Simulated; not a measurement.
Computed with DFT PBE, scalar-relativistic, plane waves, PAW. Settings: cutoff 420 eV, Γ-centred meshes spaced at most about 0.3 Å⁻¹, and about 0.25 Å⁻¹ or finer for metals (2π included), Gaussian smearing. No spin polarisation.

Each guess is relaxed in cell and atoms at zero pressure, on a coarse mesh first where it starts far from rest and then on a converged one. The steps can't lower the symmetry of the start, but it can rise. Energies are static (0 K, no zero-point motion).

Two unrelaxed guesses for Zr3F2:

Guess 1.

```
Zr F
1.0
     2.82228    1.62945    2.33710
    -2.82228    1.62945    2.33710
     0.00000   -3.25889    2.33710
Zr F
3 2
Direct
  0.50000 0.24490 0.75510
  0.75510 0.50000 0.24490
  0.24490 0.75510 0.50000
  0.25210 0.25210 0.25210
  0.74790 0.74790 0.74790
```

Guess 2.

```
Zr F
1.0
     2.42758    1.40156    3.47147
    -2.42758    1.40156    3.47147
     0.00000   -2.80313    3.47147
Zr F
3 2
Direct
  0.50000 0.50000 0.00000
  0.00000 0.50000 0.50000
  0.50000 0.00000 0.50000
  0.50000 0.50000 0.50000
  0.00000 0.00000 0.00000
```

Task: Do they relax into the same structure? If not, which is lower?

Result: No. Guess 1 ends lower, by 0.55 eV/atom. Guess 1: R32 at 12.9 Å³/atom → R32 at 17.1 Å³/atom; Guess 2: R-3m at 14.2 Å³/atom → R-3m at 18.6 Å³/atom. Counting F atoms around Zr (those within 1.25 times the shortest such distance or 1.15 times the sum of covalent radii; a plus sign parts nearer from farther groups), the end of guess 1 has Zr 2+2 and the end of guess 2 has Zr 2. End of guess 1. Conventional cell: a = 5.546 Å, c = 9.643 Å. Zr is surrounded by 2 F at 2.35 Å, 2 F at 2.58 Å and 8 Zr at 3.12–3.36 Å; around F lie 3 Zr at 2.35 Å and 3 Zr at 2.58 Å. End of guess 2. Conventional cell: a = 5.869 Å, c = 9.329 Å. Zr has 2 F at 2.30 Å, 4 Zr at 2.93 Å and 2 F at 2.93 Å; around F on its first site lie 6 Zr at 2.30 Å; F on its second site is surrounded by 6 Zr at 2.93 Å.

Ends held by symmetry can be saddle points. Neither end is the lowest form computed: that has space group R-3c (No. 167) and lies 268 meV/atom below the better end. Some types were kept out of the candidates beforehand, so the set may lack a known form.
